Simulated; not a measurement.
# Notes on CoAs

```
Co As
1.0
     5.57361    0.00000    0.00000
     0.00000    3.55045    0.00000
     0.00000    0.00000    5.95047
Co As
4 4
Direct
  0.05000 0.25000 0.21000
  0.45000 0.75000 0.71000
  0.55000 0.25000 0.29000
  0.95000 0.75000 0.79000
  0.21000 0.25000 0.58000
  0.29000 0.75000 0.08000
  0.71000 0.25000 0.92000
  0.79000 0.75000 0.42000
```

Method: PBE, no spin polarisation; PAW, plane waves to 420 eV, 6×10×6 Γ-centred mesh, fermi-dirac occupations (width 0.1 eV), atoms fixed.

Task: Is it stable against the elements?

Result: -0.14 eV an atom against the elements' usual phases (free molecules for gases, crystals otherwise, with no correction for O₂ or N₂), so it is bound against them; other compounds may still compete. Relaxing would lower it.

Task: Where is the largest force?

Result: The largest is on Co1 (and as large on other atoms): 0.99 eV/Å, components (-0.96, 0.00, -0.23). It makes 119° with the line to a nearest neighbour, As6 at 2.35 Å.

Task: What does the stress say?

Result: The pressure is -8.1 GPa (compression positive), so with the atoms held at these fractions the cell would first shrink; the forces are large, so a full relaxation may end otherwise. The principal stresses -12.7, -6.7, -4.9 GPa differ, so its shape would change too.

Task: How is the charge shared?

Result: Bader charges in e: Co +0.17, As -0.17. In the mean Co gives up most and As takes most.

Task: Describe some of the short contacts.

Result: Co–As at 2.35 Å: least valence density 0.51 e/Å³ and ELF 0.40 there. These are pseudo-fields; inside the PAW spheres they differ from the all-electron ones.

Task: Is there a gap?

Result: It is a metal, with about 6.5 states/eV a cell as the mean within 0.25 eV of the Fermi level, mostly Co d (75 %) and As p (17 %).

Origin: a known structure type with other elements, at an estimated volume, so it need not be a known compound. Caveats: no spin polarisation, so a magnetic state may lie lower.

Cost: the run behind this (8 atoms in its input) took 3.2 min on one thread (processor not recorded). The program was a development build.
